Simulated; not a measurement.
Method: DFT PBE, scalar-relativistic, plane waves, PAW. All cells share a 420 eV cutoff and Γ-centred k meshes spaced about 0.3 Å⁻¹ or finer (0.25 for metals, 2π included). No spin polarisation in the final relaxations.

Each of these unrelaxed guesses is relaxed in cell and atoms within its symmetry. A guess keeps its type if space group and coordination stay and the shape of the cell changes little (axis ratios within about 15 %, angles within 6°); the volume may change.

1. BeTe6

```
Be Te
1.0
     3.24884    1.87572    5.90869
    -3.24884    1.87572    5.90869
     0.00000   -3.75144    5.90869
Be Te
1 6
Direct
  0.00000 0.00000 0.00000
  0.77519 0.37630 0.08190
  0.22481 0.62370 0.91810
  0.37630 0.08190 0.77519
  0.08190 0.77519 0.37630
  0.62370 0.91810 0.22481
  0.91810 0.22481 0.62370
```

2. BaZr2O5

```
Ba Zr O
1.0
     2.10000   -6.25000    0.00000
     2.10000    6.25000    0.00000
     0.00000    0.00000    4.20000
Ba Zr O
1 2 5
Direct
  0.50000 0.50000 0.50000
  0.16800 0.83200 0.00000
  0.83200 0.16800 0.00000
  0.00000 0.00000 0.00000
  0.17000 0.83000 0.50000
  0.83000 0.17000 0.50000
  0.65500 0.34500 0.00000
  0.34500 0.65500 0.00000
```

3. BeTe6

```
Be Te
1.0
     7.04761    0.00000    0.00000
    -3.52381    6.10341    0.00000
     0.00000    0.00000    5.49819
Be Te
1 6
Cartesian
  0.0000 0.0000 0.0000
  4.6513 0.0000 0.0000
  -2.3256 4.0281 0.0000
  1.1982 2.0753 0.0000
  1.8396 0.0000 0.0000
  -0.9198 1.5931 0.0000
  2.6040 4.5103 0.0000
```

Question: Which keep their type?

Answer: Guess 2 keeps its type.

```csv
guess,kept,start group,end group,V start (Å³/atom),V end,"b/a and c/a, end over start",nearest neighbours start,nearest neighbours end
1,no,R-3,R-3,30.9,31.8,"1.00, 0.64","Be 6, Te 1","Be 6, Te 2"
2,yes,Cmmm,Cmmm,13.8,14.6,"1.07, 0.98","Ba 12, O 2/3, Zr 6","Ba 12, O 2/3, Zr 6"
3,no,P-62m,P-62m,33.8,43.1,"1.00, 0.41","Be 3, Te 1/3","Be 3, Te 1/5"
```

Neighbours count within 15 % of an atom's shortest distance; end groups are read at 0.02 Å (0.05 Å in metals).

Weakly bound directions are ill-defined at this level, which has no dispersion term (BeTe6 P-62m). These runs have no spin–orbit coupling, which can matter for Te. With atoms moved at random, BaZr2O5 Cmmm came back. Without a clear test, and held by symmetry: BeTe6 R-3 and BeTe6 P-62m.

In counts of neighbours, a slash parts the counts of unlike sites.

Cost: 6 of the runs behind this (inputs of 7 to 8 atoms; 1 unconverged or failed) lasted 36 s to 9.7 min of wall time each (median 2.1 min), on one thread of Arm Neoverse V2. Launch command: `dft run input.yaml --threads 1 --pin off --max-ram 2560MiB --backend cpu --events-out ev --progress --plain --runs-dir out`. The hosts were shared, and the program was a development build.
